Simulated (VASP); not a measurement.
# Cu: saddle point by the improved dimer method

Cu, defect, 15 atoms in the cell. PBE, improved dimer method; PAW potentials Cu (PBE set).

Path: a Cu atom hops into a neighbouring Cu vacancy; Atoms free in the vibrations (from 0): 1, 2, 3, 8, 9.

## Input

INCAR.step1:
```
SYSTEM = Cu
PREC = Accurate
ENCUT = 300
EDIFF = 1E-7
ISMEAR = 1
SIGMA = 0.1
LREAL = .False.
LASPH = .True.
NELM = 100
ALGO = Normal
LWAVE = .False.
LCHARG = .False.
ISYM = 0
KPAR = 8
IBRION = 2
NSW = 100
ISIF = 2
EDIFFG = -0.005
POTIM = 0.5
```

INCAR.step2, as INCAR.step1 but for:
```
- EDIFF = 1E-7
- EDIFFG = -0.005
+ EDIFF = 1E-6
+ EDIFFG = -0.02
```

INCAR.step3, as INCAR.step2 but for:
```
- IBRION = 2
- NSW = 100
- ISIF = 2
- POTIM = 0.5
+ IBRION = 44
+ NSW = 600
```

INCAR.step4, as INCAR.step3 but for:
```
- EDIFF = 1E-6
- IBRION = 44
- NSW = 600
- EDIFFG = -0.02
+ EDIFF = 1E-7
+ IBRION = 5
+ NFREE = 2
+ POTIM = 0.015
+ NSW = 1
```

KPOINTS:
```
k-points
0
Gamma
  3 3 3
```

POSCAR.step1:
```
Cu
1.0
    5.7711732800      0.0000000000      0.0000000000
    0.0000000000      5.7711732800      0.0000000000
    0.0000000000      0.0000000000      5.5043258000
Cu
15
Direct
    0.5000000000      0.0000000000      0.0000000000
    0.0000000000      0.5000000000      0.0000000000
    0.0000000000      0.0000000000      0.5000000000
    0.2500000000      0.2500000000      0.2500000000
    0.5000000000      0.5000000000      0.0000000000
    0.5000000000      0.0000000000      0.5000000000
    0.7500000000      0.2500000000      0.2500000000
    0.0000000000      0.5000000000      0.5000000000
    0.2500000000      0.7500000000      0.2500000000
    0.2500000000      0.2500000000      0.7500000000
    0.5000000000      0.5000000000      0.5000000000
    0.7500000000      0.7500000000      0.2500000000
    0.7500000000      0.2500000000      0.7500000000
    0.2500000000      0.7500000000      0.7500000000
    0.7500000000      0.7500000000      0.7500000000
```

POSCAR.step2:
```
Cu
1.0
    5.7711732800      0.0000000000      0.0000000000
    0.0000000000      5.7711732800      0.0000000000
    0.0000000000      0.0000000000      5.5043258000
Cu
15
Direct
    0.5000000000      0.0000000000      0.0000000000
    0.0000000000      0.5000000000      0.0000000000
    0.0000000000      0.0000000000      0.5000000000
    0.0000000000      0.0000000000      0.0000000000
    0.5000000000      0.5000000000      0.0000000000
    0.5000000000      0.0000000000      0.5000000000
    0.7500000000      0.2500000000      0.2500000000
    0.0000000000      0.5000000000      0.5000000000
    0.2500000000      0.7500000000      0.2500000000
    0.2500000000      0.2500000000      0.7500000000
    0.5000000000      0.5000000000      0.5000000000
    0.7500000000      0.7500000000      0.2500000000
    0.7500000000      0.2500000000      0.7500000000
    0.2500000000      0.7500000000      0.7500000000
    0.7500000000      0.7500000000      0.7500000000
```

POSCAR.step3:
```
Cu                                      
1.0
    5.7711732800      0.0000000000      0.0000000000
    0.0000000000      5.7711732800      0.0000000000
    0.0000000000      0.0000000000      5.5043258000
Cu
15
Direct
    0.5140571024      0.0029242421      0.0129654322
    1.0098133943      0.5054155154      0.0106631084
    0.0045097583      1.0107062721      0.5050104326
    0.1449067717      0.1341733317      0.1321658548
    0.5031652827      0.5018249162      0.0085223017
    0.5028617821      1.0143189364      0.5036605938
    0.7629494590      0.2542507473      0.2554302892
    1.0180056624      0.5061053078      0.5026918292
    0.2543094989      0.7615035362      0.2623733324
    0.2542767214      0.2543670530      0.7620438936
    0.5007953946      0.5028564934      0.5073743500
    0.7644790277      0.7627849706      0.2568704453
    0.7525909052      0.2576176376      0.7585287971
    0.2482956855      0.7633499176      0.7645610833
    0.7611976171      0.7590086366      0.7624688071

    0.0199075460      0.0666355611      0.0619609436
    0.0666361726      0.0199068670      0.0619620085
    0.0666355120      0.0666356368      0.0205781808
   -0.5593848580     -0.5593849949     -0.5370318172
    0.0199075044      0.0199072339      0.0619630794
    0.0199067493      0.0666361519      0.0205793702
    0.0202202136      0.0663228271      0.0613417554
    0.0666354490      0.0199074540      0.0205804203
    0.0663227063      0.0202201601      0.0613418569
    0.0663227680      0.0663227968      0.0211973085
    0.0199069796      0.0199071542      0.0205817343
    0.0202201725      0.0202201687      0.0613441638
    0.0202201484      0.0663227239      0.0211995875
    0.0663227813      0.0202201392      0.0211996193
    0.0202201550      0.0202201202      0.0212017885
```

POSCAR.step4:
```
Cu
1.0
    5.7711732800      0.0000000000      0.0000000000
    0.0000000000      5.7711732800      0.0000000000
    0.0000000000      0.0000000000      5.5043258000
Cu
15
Selective dynamics
Direct
    0.5116425910      0.0100427760      0.0097022726  F F F
    0.0137582632      0.5102604694      0.0070179873  T T T
    0.0030188122      0.0065690489      0.5222336603  T T T
    0.1328628143      0.1324443459      0.1335868578  T T T
    0.4930334536      0.4962577414      0.0193629671  F F F
    0.5032512854      0.0106596030      0.4976814453  F F F
    0.7549990847      0.2566421651      0.2577397962  F F F
    0.0128640638      0.4989670248      0.4999613657  F F F
    0.2533659670      0.7554073327      0.2603722228  T T T
    0.2623226725      0.2579002569      0.7444348981  T T T
    0.5080918818      0.5092768769      0.5021064782  F F F
    0.7718610868      0.7680199778      0.2477468082  F F F
    0.7639093127      0.2551699478      0.7695216568  F F F
    0.2537007995      0.7677624638      0.7679616640  F F F
    0.7575319747      0.7558274837      0.7659004702  F F F
```

POSCAR.step5:
```
Cu
1.0
    5.7711732800      0.0000000000      0.0000000000
    0.0000000000      5.7711732800      0.0000000000
    0.0000000000      0.0000000000      5.5043258000
Cu
15
Selective dynamics
Direct
    0.4999999915      0.0000000051      0.0000000028  F F F
    0.9999999913      0.4999999847      0.0000000042  T T T
    0.0000000055      0.9999999946      0.5000000107  T T T
    0.2411214169      0.2411214060      0.2418954316  T T T
    0.5000000013      0.4999999995      0.0000000135  F F F
    0.4999999919      0.9999999962      0.5000000040  F F F
    0.7588785529      0.2411214492      0.2418945198  F F F
    0.9999999972      0.4999999999      0.4999999948  F F F
    0.2411214374      0.7588785655      0.2418945366  T T T
    0.2411214333      0.2411214428      0.7581063856  T T T
    0.5000000042      0.4999999988      0.4999999955  F F F
    0.7588785673      0.7588785620      0.2418935970  F F F
    0.7588785706      0.2411214597      0.7581054796  F F F
    0.2411214366      0.7588785656      0.7581054489  F F F
    0.7588786019      0.7588785705      0.7581045753  F F F
```

Commands (each step's output is kept before the next begins):
```
cat potpaw_PBE.64/Cu/POTCAR > POTCAR
cp INCAR.step1 INCAR
cp POSCAR.step1 POSCAR
mpirun -np 8 vasp_std > vasp.out
cp INCAR.step2 INCAR
cp POSCAR.step2 POSCAR
mpirun -np 8 vasp_std > vasp.out
# the block under the positions in POSCAR is the starting axis: the straight line between the two relaxed ends
cp INCAR.step3 INCAR
cp POSCAR.step3 POSCAR
mpirun -np 8 vasp_std > vasp.out
# POSCAR: the saddle point
cp INCAR.step4 INCAR
cp POSCAR.step4 POSCAR
mpirun -np 8 vasp_std > vasp.out
# POSCAR: the relaxed minimum
cp POSCAR.step5 POSCAR
mpirun -np 8 vasp_std > vasp.out
```

## Result

- Barrier (eV): 0.635
- Barrier with zero-point energies (eV): 0.637
- Imaginary frequency (cm⁻¹): 95
- Imaginary modes at the saddle: 1
- Attempt frequency (THz): 1.6
- Force evaluations of the dimer: 56
- Largest force left (eV/Å): 0.0176

Vibrations (cm⁻¹; a negative value is imaginary):

| Mode | Minimum | Saddle |
|---|---|---|
| 1 | 242 | 283 |
| 2 | 236 | 254 |
| 3 | 224 | 240 |
| 4 | 221 | 228 |
| 5 | 214 | 205 |
| 6 | 206 | 203 |
| 7 | 176 | 197 |
| 8 | 172 | 193 |
| 9 | 166 | 174 |
| 10 | 161 | 158 |
| 11 | 138 | 158 |
| 12 | 134 | 147 |
| 13 | 127 | 137 |
| 14 | 123 | 125 |
| 15 | 121 | -95 |

Harmonic rate, classical:

| Temperature (K) | Jumps per second |
|---|---|
| 300 | 35 |
| 600 | 7.4e+06 |
| 900 | 4.4e+08 |

The cell is Cu (16 atoms) with one Cu atom missing.

The host is body-centred Cu, which isn't the element's stable structure.

Limits: the cell holds 15 atoms, so the vacancy or interstitial meets its own images and the barrier isn't that of a lone defect; the attempt frequency counts five atoms alone, the hopping one and four around it, while all others are held.

VASP 6.6.1 took 1046 s on 8 cores (Intel Xeon 6975P-C (Granite Rapids)), a shared host.
